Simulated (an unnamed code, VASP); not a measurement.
Two plane-wave programs on TiTe

The input INCAR:

```
SYSTEM = TiTe
PREC = Accurate ; ENCUT = 520
EDIFF = 1E-7 ; ISMEAR = -1
SIGMA = 0.05 ; LREAL = .FALSE.
LASPH = .TRUE. ; NELM = 80
ALGO = Normal ; ISIF = 2
LWAVE = .FALSE. ; LCHARG = .FALSE.
GGA = PE ; NBANDS = 16
```

Contents of KPOINTS:

```
Automatic mesh
0
G
  7 7 7
  0 0 0
```

File POSCAR:

```
TiTe
1.0
    0.0000000000      3.2430167527      3.2430167527
    3.2430167527      0.0000000000      3.2430167527
    3.2430167527      3.2430167527      0.0000000000
Ti Te
1 1
Direct
    0.0000000000      0.0000000000      0.0000000000
    0.2500000000      0.2500000000      0.2500000000
```

input.yaml

```yaml
crystal:
  lattice:
    - [0.0, 3.2430167527, 3.2430167527]
    - [3.2430167527, 0.0, 3.2430167527]
    - [3.2430167527, 3.2430167527, 0.0]
  atoms:
    - { symbol: Ti, position: [0.0, 0.0, 0.0] }
    - { symbol: Te, position: [0.25, 0.25, 0.25] }
hamiltonian:
  xc: pbe
  pseudopotentials: { kind: paw }
kpoints:
  mp_grid: { grid: [7, 7, 7] }
scf:
  occupations: { method: fermi_dirac, width: 0.05 }
output:
  forces: true
  stress: true
  eigenvalues: true
```

Change from the starting cell: volume scaled by 0.94.

Alike in both runs: task single point; functional PBE; k mesh 7 × 7 × 7; occupations fermi-dirac, width 0.05 eV; no spin polarisation.

|  | VASP | unnamed code |
| --- | --- | --- |
| version | VASP 6.6.1 | unnamed code |
| potentials or method | VASP PAW PBE potentials, release 64 (Ti_sv, Te) | unnamed-code PAW |
| plane-wave cutoff (eV) | 520 | 420 |
| valence electrons in the cell | 18 | 28 |

```csv
,VASP,unnamed code,unnamed code less VASP
gap on the k mesh at the Fermi level (eV),none,none,-
pressure (GPa),-4.6,-4.6,-0.02
```

A gap of «none» marks a metal or a gap that the smearing closes. The two sets of potentials don't hold the same shells in valence.

Spin-orbit coupling is left out, which matters for the levels of Te.

Cost of the runs:

- unnamed code: 1.7 s of wall time on 1 thread of an Intel Xeon at 2.3 GHz, started by `dft run input.yaml --threads 1 --pin off --max-ram 3584MiB --backend cpu --events-out ev --progress --plain --runs-dir out`.

Each run was timed once on a shared host, so it is rough. A time includes anything else that the run computed. The unnamed code was a development build.
